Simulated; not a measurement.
```
Hg F
1.0
     0.00000    2.69386    2.69386
     2.69386    0.00000    2.69386
     2.69386    2.69386    0.00000
Hg F
1 2
Direct
  0.00000 0.00000 0.00000
  0.25000 0.25000 0.25000
  0.75000 0.75000 0.75000
```

PBE, hard PAW set made for 700 eV, wave cutoff 700 eV, 4×4×4 mesh, fixed fractional positions. No spin-orbit coupling. The pressure is 16.9 GPa and the gap on the mesh 0.92 eV.

**Question.** The cell is scaled evenly to 1.128 times its volume. What pressure and gap follow, and what mean bulk modulus do the two pressures imply?

**Answer.** 1.7 GPa, gap 0.92 eV; B = −ΔP/Δln V ≈ 127 GPa over this range.

The cell is a model at fixed atoms and needn't be the relaxed known crystal. The mesh is coarse, so these values aren't converged.
